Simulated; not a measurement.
Method: DFT PBE, scalar-relativistic, plane waves, PAW. Cutoff 420 eV, Γ-centred meshes of about 0.25 Å⁻¹ or finer for metals and 0.3 Å⁻¹ for insulators (2π included), Gaussian smearing. These runs have no spin polarisation.

A search over trial structures of RhBr₂F gave this relaxed cell.

```
Rh Br F
1.0
     2.04165   -7.13239    0.00000
     2.04165    7.13239    0.00000
     0.00000    0.00000    3.66046
Rh Br F
1 2 1
Cartesian
  0.0000 0.0000 0.0000
  2.0417 5.4454 1.8302
  2.0417 -5.4454 1.8302
  2.0417 0.0000 0.0000
```

Wave vectors count in units of this cell's reciprocal vectors.

Task: Is this structure dynamically stable, and if not, what does it turn into?

Result: No. The phonons on a 2×2×2 q mesh of the computed 4-atom cell go imaginary, to 149i cm⁻¹ at q = (0.00, -0.50, 0.00). (Phonon run: 10×10×10 k mesh, Gaussian smearing of 0.10 eV.) With atoms moved at random and symmetry off, it falls by 19 meV/atom into P-1 (No. 2). Conventional cell: a = 3.674 Å, b = 7.397 Å, c = 7.987 Å, α = 105.4°, β = 90.0°, γ = 94.3°. Rh on its first site is surrounded by 2 F at 2.05 Å and 4 Br at 2.49 Å; around Rh on its second site lie 2 F at 2.05 Å and 4 Br at 2.49 Å; Br on its first site has 2 Rh at 2.49 Å; F is surrounded by 2 Rh at 2.05 Å; 1 more site not described.

```
Rh Br F
1.0
     3.67445    0.00000    0.00000
    -0.55614    7.37610    0.00000
    -0.00021   -2.13043    7.69748
Rh Br F
2 4 2
Direct
  0.00000 0.00000 0.50000
  0.00000 0.00000 0.00000
  0.53566 0.23580 0.57885
  0.53567 0.23566 0.03726
  0.46433 0.76434 0.96274
  0.46434 0.76419 0.42115
  0.99069 0.93685 0.73447
  0.00931 0.06315 0.26554
```

Weakly bound directions are ill-defined at this level, which has no dispersion term. Phonons of metals hang on the k mesh and the smearing.

Wall-clock times, where recorded: PBE cell relaxation (2 runs, 4 to 8 atoms), 2.8 to 5.1 min each on 1 to 4 threads; PBE phonon run, 23 min on 3 threads. They ran on Arm Neoverse V1. Launch command of the longest: `dft run input.yaml --threads 3 --pin off --max-ram 7680MiB --backend cpu --events-out ev --progress --plain --runs-dir out`. The times give a sense of scale, and aren't a controlled comparison. The hosts were shared with other jobs. The program was a development build.
